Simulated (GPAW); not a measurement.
# Work function of B/Cu(100) at several levels

How far do functional and basis move the work function of B/Cu(100)?

Calculated with GPAW 26.7.0; GPAW, PAW setups; slab in vacuum, relaxation, in the first sound run; inputs show where later runs differ.

This is a report of a sequence of runs, with most program output left out.

## 1. The structure

The cell holds 5 atoms: 4 Cu and 1 B. Cell: a = 2.553 Å, b = 2.553 Å, c = 23.575 Å, α = 90.0°, β = 90.0°, γ = 90.0°. Vacuum lies along c.

## 2. Relaxation

The atoms are relaxed first, since the surface dipole, and with it the work function, follows the positions of the outer layers. The lowest 2 atoms are held at bulk positions and keep their forces.

run.py reads:

```python
import json
import numpy as np
from ase import Atoms
from ase.constraints import FixAtoms
from ase.optimize import BFGS
from gpaw import GPAW, PW

slab = Atoms(
    ['Cu', 'Cu', 'Cu', 'Cu', 'B'],
    positions=[
        [1.27633, 1.27633, 8.00000],
        [0.00000, 0.00000, 9.80500],
        [1.27633, 1.27633, 11.61000],
        [0.00000, 0.00000, 13.41500],
        [0.00000, 0.00000, 15.57500]],
    cell=[[2.55266, 0.0, 0.0], [0.0, 2.55266, 0.0], [0.0, 0.0, 23.575]],
    pbc=[True, True, False])

slab.calc = GPAW(mode=PW(500), xc='PBE', kpts={'size': (12, 12, 1), 'gamma': True},
                 occupations={'name': 'fermi-dirac', 'width': 0.1}, nbands='200%',
                 convergence={'density': 1e-05}, maxiter=200,
                 poissonsolver={'dipolelayer': 'xy'},
                 symmetry={'tolerance': 1e-3, 'extra_ids': [1, 1, 0, 0, 0]}, txt='slab.txt')
result = {}
slab.set_constraint(FixAtoms([0, 1]))
path = []
opt = BFGS(slab, maxstep=0.2)
opt.attach(lambda: path.append((slab.get_potential_energy(), slab.positions.tolist(), slab.get_forces().tolist())))
result['relaxed'] = bool(opt.run(fmax=0.03, steps=40))
result['path'] = path
energy = slab.get_potential_energy()
fermi = slab.calc.get_fermi_level()
v = slab.calc.get_electrostatic_potential().mean((0, 1)) - fermi
n = slab.calc.get_pseudo_density().mean((0, 1))
L = slab.cell[2, 2]
z = np.arange(len(v)) * L / len(v)
low, high = slab.positions[:, 2].min(), slab.positions[:, 2].max()
below, above = np.interp([low - 5.8, high + 5.8], z, v)
slopes = [np.interp(x, z, np.gradient(v, z)) for x in (low - 5.8, high + 5.8)]
eps = np.array([[slab.calc.get_eigenvalues(k, s) for k in range(len(slab.calc.get_ibz_k_points()))]
                for s in range(slab.calc.get_number_of_spins())]) - fermi
top, bottom = eps[eps < 0].max(), eps[eps > 0].min()
dipole = slab.get_dipole_moment()[2]
print(f'energy {energy:.4f} eV, Fermi level {fermi:.4f} eV, dipole {dipole:.5f} e A')
print(f'potential 5.8 A off the faces, from the Fermi level: lower {below:.4f} eV, upper {above:.4f} eV')
print(f'slope of the potential there: lower {slopes[0]:.5f}, upper {slopes[1]:.5f} eV/A')
print(f'nearest levels on the mesh: {top:.4f} and {bottom:.4f} eV')
print('magnetic moment', round(slab.get_magnetic_moment(), 3))
result.update(energy=energy, fermi=fermi, dipole=dipole, below=below, above=above, slopes=slopes, edges=[top, bottom],
              z=z.tolist(), v=v.tolist(), n=n.tolist(), positions=slab.positions.tolist(),
              forces=slab.get_forces(apply_constraint=False).tolist(), moments=slab.get_magnetic_moments().tolist())
json.dump(result, open('result.json', 'w'))
```

Run with:

```bash
$ OMP_NUM_THREADS=1 OPENBLAS_NUM_THREADS=1 python run.py
```

It took 16 min on 1 thread of Arm Neoverse V2, shared host; peak memory 0.28 GiB.

Step by step:

| step | energy less that of the first step (eV) | largest force (eV/Å) |
| --- | --- | --- |
| 1 | 0.0000 | 0.9503 |
| 2 | -0.0197 | 0.8441 |
| 3 | -0.0624 | 0.6991 |
| 4 | -0.0820 | 0.1905 |
| 5 | -0.0848 | 0.1851 |
| 6 | -0.0856 | 0.1671 |
| 7 | -0.0864 | 0.1172 |
| 8 | -0.0872 | 0.0518 |
| 9 | -0.0874 | 0.0285 |

The atoms that moved most (Å):

| atom | dx | dy | dz | length |
| --- | --- | --- | --- | --- |
| Cu4 | 0.000 | 0.000 | 0.097 | 0.097 |
| B5 | 0.000 | 0.000 | -0.085 | 0.085 |
| Cu3 | 0.000 | 0.000 | 0.033 | 0.033 |

Final coordinates:

```xyz
5
Lattice="2.5527 0.0000 0.0000 0.0000 2.5527 0.0000 0.0000 0.0000 23.5750" Properties=species:S:1:pos:R:3
Cu    1.2763    1.2763    8.0000
Cu    0.0000    0.0000    9.8050
Cu    1.2763    1.2763   11.6425
Cu    0.0000    0.0000   13.5118
B     0.0000    0.0000   15.4904
```

Numbers from this step:

* dipole along the normal: -0.04226 e·Å
* levels nearest the Fermi level on the mesh: -0.01266, 0.08689 eV from the Fermi level
* upper work function: 5.725 eV
* lower work function: 4.548 eV

The electrostatic potential energy of an electron (without an applied field's), less the Fermi level, planar mean oscillates, so the rows of the table below give means over windows of 1.89 Å about each position, cut where the curve ends. Its maxima inside the range that stand out by 2 % of the span (Å: eV): 8.9: -1.58, 10.8: -1.38, 12.5: -1.28, 14.6: 1.24. Its minima: 8.0: -15.8, 9.8: -16.1, 11.6: -15.9, 13.5: -16.2, 15.5: -12.1.

The electrostatic potential energy of an electron (without an applied field's), less the Fermi level, planar mean by z; means over each step:

| z (Å) | electrostatic potential energy of an electron (without an applied field's), less the Fermi level, planar mean (eV) |
| --- | --- |
| 0.94 | 4.61 |
| 2.83 | 4.55 |
| 4.73 | 4.53 |
| 6.62 | 2.10 |
| 8.51 | -7.94 |
| 10.40 | -7.97 |
| 12.29 | -7.83 |
| 14.18 | -5.86 |
| 16.07 | -2.10 |
| 17.96 | 5.64 |
| 19.85 | 5.72 |
| 21.74 | 5.73 |

The pseudo valence density, planar mean oscillates, so the rows of the table below give means over windows of 1.89 Å about each position, cut where the curve ends. Its maxima inside the range that stand out by 2 % of the span (Å: e/Å³): 7.9: 2.02, 9.8: 2.12, 11.7: 2.08, 13.6: 2.04, 15.3: 0.277. Its minima: 8.9: 0.306, 10.8: 0.292, 12.6: 0.279, 14.5: 0.218.

The pseudo valence density, planar mean by z; means over each step:

z (Å), pseudo valence density, planar mean (e/Å³) and a bar:
```
     2.83       0.00 
     4.73       0.00 
     6.62       0.11 ####
     8.51       0.93 ##############################
    10.40       0.92 ##############################
    12.29       0.91 #############################
    14.18       0.77 #########################
    16.07       0.17 ######
    17.96       0.00 
    19.85       0.00
```

The relaxation lowered the energy of the cell by 0.0874 eV (energies extrapolated to zero smearing; the optimiser's log prints free energies). The largest force left on a free atom is 0.029 eV/Å.

## 3. Plane waves, PBE

The work function is the vacuum plateau of the electrostatic potential less the Fermi level; a dipole layer lets the two faces have plateaus of their own.

This step: GPAW, PAW setups; slab in vacuum (GPAW 26.7.0).

Edit run.py of step 2 so:

```diff
@@ -3,4 +3,2 @@
 from ase import Atoms
-from ase.constraints import FixAtoms
-from ase.optimize import BFGS
 from gpaw import GPAW, PW
@@ -12,5 +10,5 @@
         [0.00000, 0.00000, 9.80500],
-        [1.27633, 1.27633, 11.61000],
-        [0.00000, 0.00000, 13.41500],
-        [0.00000, 0.00000, 15.57500]],
+        [1.27633, 1.27633, 11.64250],
+        [0.00000, -0.00000, 13.51181],
+        [0.00000, 0.00000, 15.49044]],
     cell=[[2.55266, 0.0, 0.0], [0.0, 2.55266, 0.0], [0.0, 0.0, 23.575]],
@@ -22,10 +20,4 @@
                  poissonsolver={'dipolelayer': 'xy'},
-                 symmetry={'tolerance': 1e-3, 'extra_ids': [1, 1, 0, 0, 0]}, txt='slab.txt')
+                 symmetry={'tolerance': 1e-3}, txt='slab.txt')
 result = {}
-slab.set_constraint(FixAtoms([0, 1]))
-path = []
-opt = BFGS(slab, maxstep=0.2)
-opt.attach(lambda: path.append((slab.get_potential_energy(), slab.positions.tolist(), slab.get_forces().tolist())))
-result['relaxed'] = bool(opt.run(fmax=0.03, steps=40))
-result['path'] = path
 energy = slab.get_potential_energy()
```

Wall time 2.8 min (1 thread); peak memory 0.27 GiB.

Numbers from this step:

| Item | Value |
| --- | --- |
| dipole along the normal | -0.04243 e·Å |
| levels nearest the Fermi level on the mesh | -0.01262, 0.08688 eV from the Fermi level |

Electrostatic potential energy of an electron (without an applied field's), less the Fermi level, planar mean against z:

z (Å), electrostatic potential energy of an electron (without an applied field's), less the Fermi level, planar mean (eV) and a bar from the least value:
```
      0.0        5.1 #############################
      0.5        4.5 ############################
      1.0        4.5 ############################
      1.5        4.5 ############################
      2.0        4.5 ############################
      2.5        4.5 ############################
      3.0        4.5 ############################
      3.5        4.5 ############################
      4.0        4.5 ############################
      4.5        4.5 ############################
      5.0        4.5 ############################
      5.5        4.5 ############################
      6.0        4.3 ############################
      6.5        3.8 ###########################
      7.0        1.7 #########################
      7.5       -5.6 ##############
      8.0      -15.8 
      8.5       -6.0 ##############
      9.0       -1.9 ####################
      9.5      -11.2 #######
     10.0      -13.8 ###
     10.5       -2.8 ##################
     11.0       -3.4 #################
     11.5      -14.8 ##
     12.0       -9.7 #########
     12.5       -1.4 ####################
     13.0       -6.0 ##############
     13.5      -16.1 
     14.0       -6.0 ##############
     14.5        1.1 ########################
     15.0       -2.3 ###################
     15.5      -12.0 ######
     16.0       -1.7 ####################
     16.5        3.8 ###########################
     17.0        5.2 #############################
     17.5        5.6 ##############################
     18.0        5.7 ##############################
     18.5        5.7 ##############################
     19.0        5.7 ##############################
     19.5        5.7 ##############################
     20.0        5.7 ##############################
     20.5        5.7 ##############################
     21.0        5.7 ##############################
     21.5        5.7 ##############################
     22.0        5.7 ##############################
     22.5        5.7 ##############################
     23.0        5.7 ##############################
```

The pseudo valence density, planar mean oscillates, so the rows of the table below give means over windows of 1.89 Å about each position, cut where the curve ends. Its maxima inside the range that stand out by 2 % of the span (Å: e/Å³): 7.9: 2.02, 9.8: 2.12, 11.7: 2.08, 13.6: 2.04, 15.3: 0.277. Its minima: 8.9: 0.306, 10.8: 0.292, 12.6: 0.279, 14.5: 0.218.

Pseudo valence density, planar mean against z; means over each step:

z (Å), pseudo valence density, planar mean (e/Å³) and a bar:
```
     2.83       0.00 
     4.73       0.00 
     6.62       0.11 ####
     8.51       0.93 ##############################
    10.40       0.92 ##############################
    12.29       0.91 #############################
    14.18       0.77 #########################
    16.07       0.17 ######
    17.96       0.00 
    19.85       0.00
```

Force by atom:

| atom | x (eV/Å) | y (eV/Å) | z (eV/Å) | size |
| --- | --- | --- | --- | --- |
| Cu1 | 0.0000 | 0.0000 | 0.0501 | 0.0501 |
| Cu2 | 0.0000 | 0.0000 | -0.0834 | 0.0834 |
| Cu3 | 0.0000 | 0.0000 | 0.0045 | 0.0045 |
| Cu4 | 0.0000 | 0.0000 | -0.0003 | 0.0003 |
| B5 | 0.0000 | 0.0000 | 0.0283 | 0.0283 |

The potential is flat to 8.0e-5 eV/Å where it is read, so the vacuum is wide enough.

## 4. OptPBE vdW: xc = "optPBE-vdW"

The same geometry under optPBE-vdW, to see how far the functional moves the levels against the vacuum (the van der Waals functionals take revPBE setups).

Edit run.py of step 3 so:

```diff
@@ -16,3 +16,3 @@
 
-slab.calc = GPAW(mode=PW(500), xc='PBE', kpts={'size': (12, 12, 1), 'gamma': True},
+slab.calc = GPAW(mode=PW(500), xc='optPBE-vdW', kpts={'size': (12, 12, 1), 'gamma': True},
                  occupations={'name': 'fermi-dirac', 'width': 0.1}, nbands='200%',
```

The job ended after 2.9 min (1 thread; peak memory 0.4 GiB).

Numbers from this step:

* dipole along the normal: -0.04186 e·Å
* levels nearest the Fermi level on the mesh: -0.03661, 0.02822 eV from the Fermi level
* upper work function: 5.864 eV
* lower work function: 4.702 eV

The electrostatic potential energy of an electron (without an applied field's), less the Fermi level, planar mean oscillates, so the rows of the table below give means over windows of 1.89 Å about each position, cut where the curve ends. Its maxima inside the range that stand out by 2 % of the span (Å: eV): 8.9: -1.69, 10.8: -1.48, 12.5: -1.37, 14.6: 1.16. Its minima: 8.0: -15.8, 9.8: -16.1, 11.6: -15.9, 13.5: -16.1, 15.5: -12.1.

The electrostatic potential energy of an electron (without an applied field's), less the Fermi level, planar mean by z; means over each step:

| z (Å) | electrostatic potential energy of an electron (without an applied field's), less the Fermi level, planar mean (eV) |
| --- | --- |
| 0.94 | 4.76 |
| 2.83 | 4.70 |
| 4.73 | 4.68 |
| 6.62 | 2.16 |
| 8.51 | -7.98 |
| 10.40 | -8.01 |
| 12.29 | -7.86 |
| 14.18 | -5.88 |
| 16.07 | -2.05 |
| 17.96 | 5.77 |
| 19.85 | 5.86 |
| 21.74 | 5.86 |

Pseudo valence density, planar mean against z:

| z (Å) | pseudo valence density, planar mean (e/Å³) |
| --- | --- |
| 4.0 | 7.6e-5 |
| 4.5 | 2.5e-4 |
| 5.0 | 7.9e-4 |
| 5.5 | 0.00254 |
| 6.0 | 0.00841 |
| 6.5 | 0.0291 |
| 7.0 | 0.106 |
| 7.5 | 0.538 |
| 8.0 | 1.99 |
| 8.5 | 0.577 |
| 9.0 | 0.319 |
| 9.5 | 1.17 |
| 10.0 | 1.63 |
| 10.5 | 0.363 |
| 11.0 | 0.405 |
| 11.5 | 1.84 |
| 12.0 | 0.985 |
| 12.5 | 0.288 |
| 13.0 | 0.540 |
| 13.5 | 1.99 |
| 14.0 | 0.574 |
| 14.5 | 0.218 |
| 15.0 | 0.260 |
| 15.5 | 0.255 |
| 16.0 | 0.214 |
| 16.5 | 0.0814 |
| 17.0 | 0.0218 |
| 17.5 | 0.00559 |
| 18.0 | 0.00145 |
| 18.5 | 3.7e-4 |
| 19.0 | 9.5e-5 |

Force by atom:

| atom | x (eV/Å) | y (eV/Å) | z (eV/Å) | size |
| --- | --- | --- | --- | --- |
| Cu1 | 0.000 | 0.000 | -0.260 | 0.260 |
| Cu2 | 0.000 | 0.000 | -0.043 | 0.043 |
| Cu3 | 0.000 | 0.000 | 0.018 | 0.018 |
| Cu4 | 0.000 | 0.000 | 0.022 | 0.022 |
| B5 | 0.000 | 0.000 | 0.264 | 0.264 |

The upper face's work function is 5.864 eV, against 5.725 eV in the first plane-wave PBE run at this geometry.

## 5. Self-consistent run: xc = "LDA"

The same geometry under LDA, to see how far the functional moves the levels against the vacuum.

Edit run.py of step 4 so:

```diff
@@ -16,3 +16,3 @@
 
-slab.calc = GPAW(mode=PW(500), xc='optPBE-vdW', kpts={'size': (12, 12, 1), 'gamma': True},
+slab.calc = GPAW(mode=PW(500), xc='LDA', kpts={'size': (12, 12, 1), 'gamma': True},
                  occupations={'name': 'fermi-dirac', 'width': 0.1}, nbands='200%',
```

Run time: 2.7 min. Hardware: 1 thread; peak memory 0.27 GiB.

This step gave:

```yaml
dipole_along_the_normal: -0.03658 e·Å
levels_nearest_the_fermi_level_on_the_mesh: -0.003464, 0.08866 eV from the Fermi level
upper_work_function: 5.922 eV
lower_work_function: 4.907 eV
```

The upper face's work function is 5.922 eV, against 5.725 eV in the first plane-wave PBE run at this geometry.

## 6. Self-consistent run: xc = "vdW-DF2"

The same geometry under vdW-DF2, to see how far the functional moves the levels against the vacuum (the van der Waals functionals take revPBE setups).

Edit run.py of step 5 so:

```diff
@@ -16,3 +16,3 @@
 
-slab.calc = GPAW(mode=PW(500), xc='LDA', kpts={'size': (12, 12, 1), 'gamma': True},
+slab.calc = GPAW(mode=PW(500), xc='vdW-DF2', kpts={'size': (12, 12, 1), 'gamma': True},
                  occupations={'name': 'fermi-dirac', 'width': 0.1}, nbands='200%',
```

It took 5.5 min on 1 thread; peak memory 0.4 GiB.

Numbers from this step:

| Item | Value |
| --- | --- |
| dipole along the normal | -0.03930 e·Å |
| levels nearest the Fermi level on the mesh | -9.61e-4, 0.08954 eV from the Fermi level |
| upper work function | 6.006 eV |
| lower work function | 4.916 eV |

The electrostatic potential energy of an electron (without an applied field's), less the Fermi level, planar mean oscillates, so the rows of the table below give means over windows of 1.89 Å about each position, cut where the curve ends. Its maxima inside the range that stand out by 2 % of the span (Å: eV): 8.9: -1.85, 10.8: -1.64, 12.5: -1.52, 14.6: 1.06. Its minima: 8.0: -15.8, 9.8: -16.2, 11.6: -16.0, 13.5: -16.2, 15.5: -11.9.

The electrostatic potential energy of an electron (without an applied field's), less the Fermi level, planar mean by z; means over each step:

| z (Å) | electrostatic potential energy of an electron (without an applied field's), less the Fermi level, planar mean (eV) |
| --- | --- |
| 0.94 | 4.97 |
| 2.83 | 4.91 |
| 4.73 | 4.89 |
| 6.62 | 2.30 |
| 8.51 | -8.07 |
| 10.40 | -8.14 |
| 12.29 | -7.98 |
| 14.18 | -5.95 |
| 16.07 | -1.92 |
| 17.96 | 5.90 |
| 19.85 | 6.01 |
| 21.74 | 6.01 |

The upper face's work function is 6.006 eV, against 5.725 eV in the first plane-wave PBE run at this geometry.

## 7. Self-consistent run: xc = "revPBE"

The same geometry under revPBE, to see how far the functional moves the levels against the vacuum.

Edit run.py of step 6 so:

```diff
@@ -16,3 +16,3 @@
 
-slab.calc = GPAW(mode=PW(500), xc='vdW-DF2', kpts={'size': (12, 12, 1), 'gamma': True},
+slab.calc = GPAW(mode=PW(500), xc='revPBE', kpts={'size': (12, 12, 1), 'gamma': True},
                  occupations={'name': 'fermi-dirac', 'width': 0.1}, nbands='200%',
```

Run time: 2.8 min. Hardware: 1 thread; peak memory 0.27 GiB.

Numbers from this step:

- dipole along the normal: -0.04466 e·Å
- levels nearest the Fermi level on the mesh: -0.01682, 0.08753 eV from the Fermi level
- upper work function: 5.634 eV
- lower work function: 4.395 eV

The upper face's work function is 5.634 eV, against 5.725 eV in the first plane-wave PBE run at this geometry.

## 8. Self-consistent run: xc = "RPBE"

The same geometry under RPBE, to see how far the functional moves the levels against the vacuum.

Edit run.py of step 7 so:

```diff
@@ -16,3 +16,3 @@
 
-slab.calc = GPAW(mode=PW(500), xc='revPBE', kpts={'size': (12, 12, 1), 'gamma': True},
+slab.calc = GPAW(mode=PW(500), xc='RPBE', kpts={'size': (12, 12, 1), 'gamma': True},
                  occupations={'name': 'fermi-dirac', 'width': 0.1}, nbands='200%',
```

It took 2.7 min on 1 thread; peak memory 0.27 GiB.

Numbers from this step:

| Quantity | Value |
| --- | --- |
| dipole along the normal | -0.04544 e·Å |
| levels nearest the Fermi level on the mesh | -0.01740, 0.08876 eV from the Fermi level |
| upper work function | 5.631 eV |
| lower work function | 4.370 eV |

The electrostatic potential energy of an electron (without an applied field's), less the Fermi level, planar mean oscillates, so the rows of the table below give means over windows of 1.89 Å about each position, cut where the curve ends. Its maxima inside the range that stand out by 2 % of the span (Å: eV): 8.9: -1.75, 10.8: -1.55, 12.5: -1.44, 14.6: 1.11, 20.9: 5.63. Its minima: 8.0: -16.0, 9.8: -16.3, 11.6: -16.1, 13.5: -16.3, 15.5: -12.2.

The electrostatic potential energy of an electron (without an applied field's), less the Fermi level, planar mean by z; means over each step:

| z (Å) | electrostatic potential energy of an electron (without an applied field's), less the Fermi level, planar mean (eV) |
| --- | --- |
| 0.94 | 4.43 |
| 2.83 | 4.37 |
| 4.73 | 4.35 |
| 6.62 | 1.92 |
| 8.51 | -8.10 |
| 10.40 | -8.12 |
| 12.29 | -7.98 |
| 14.18 | -5.99 |
| 16.07 | -2.19 |
| 17.96 | 5.54 |
| 19.85 | 5.63 |
| 21.74 | 5.63 |

The upper face's work function is 5.631 eV, against 5.725 eV in the first plane-wave PBE run at this geometry.

## 9. Real-space grid: mode = "fd"

A real-space grid is a second complete basis, so it checks the plane-wave result.

Edit run.py of step 8 so:

```diff
@@ -3,3 +3,3 @@
 from ase import Atoms
-from gpaw import GPAW, PW
+from gpaw import GPAW
 
@@ -16,3 +16,3 @@
 
-slab.calc = GPAW(mode=PW(500), xc='RPBE', kpts={'size': (12, 12, 1), 'gamma': True},
+slab.calc = GPAW(mode='fd', h=0.18, xc='PBE', kpts={'size': (12, 12, 1), 'gamma': True},
                  occupations={'name': 'fermi-dirac', 'width': 0.1}, nbands='200%',
```

Run time: 11 min. Hardware: 1 thread; peak memory 1.2 GiB.

Numbers from this step:

* dipole along the normal: -0.04247 e·Å
* levels nearest the Fermi level on the mesh: -0.01240, 0.08820 eV from the Fermi level
* upper work function: 5.724 eV
* lower work function: 4.545 eV

The electrostatic potential energy of an electron (without an applied field's), less the Fermi level, planar mean oscillates, so the rows of the table below give means over windows of 1.88 Å about each position, cut where the curve ends. Its maxima inside the range that stand out by 2 % of the span (Å: eV): 8.9: -1.58, 10.7: -1.36, 12.6: -1.26, 14.6: 1.25. Its minima: 8.0: -15.8, 9.8: -16.1, 11.6: -16.0, 13.5: -16.2, 15.4: -12.0.

Electrostatic potential energy of an electron (without an applied field's), less the Fermi level, planar mean against z; means over each step:

| z (Å) | electrostatic potential energy of an electron (without an applied field's), less the Fermi level, planar mean (eV) |
| --- | --- |
| 0.94 | 4.56 |
| 2.82 | 4.54 |
| 4.70 | 4.53 |
| 6.58 | 2.32 |
| 8.46 | -7.88 |
| 10.34 | -7.92 |
| 12.22 | -7.79 |
| 14.10 | -6.12 |
| 15.98 | -2.53 |
| 17.86 | 5.61 |
| 19.74 | 5.72 |
| 21.62 | 5.72 |

The upper face's work function is 5.724 eV, against 5.725 eV in the first plane-wave PBE run at this geometry.

(Part 1 of 2 ends here.)

[Logs are printed without paths, hosts, clocks, repeated set-up lines and the standing remarks that a program may print on its own settings, such as how far it seeks lower states.]

[Hosts, paths, dates, database ids (printed as entryN), source tags and the programs' standing remarks are cut or masked in the printed files.]
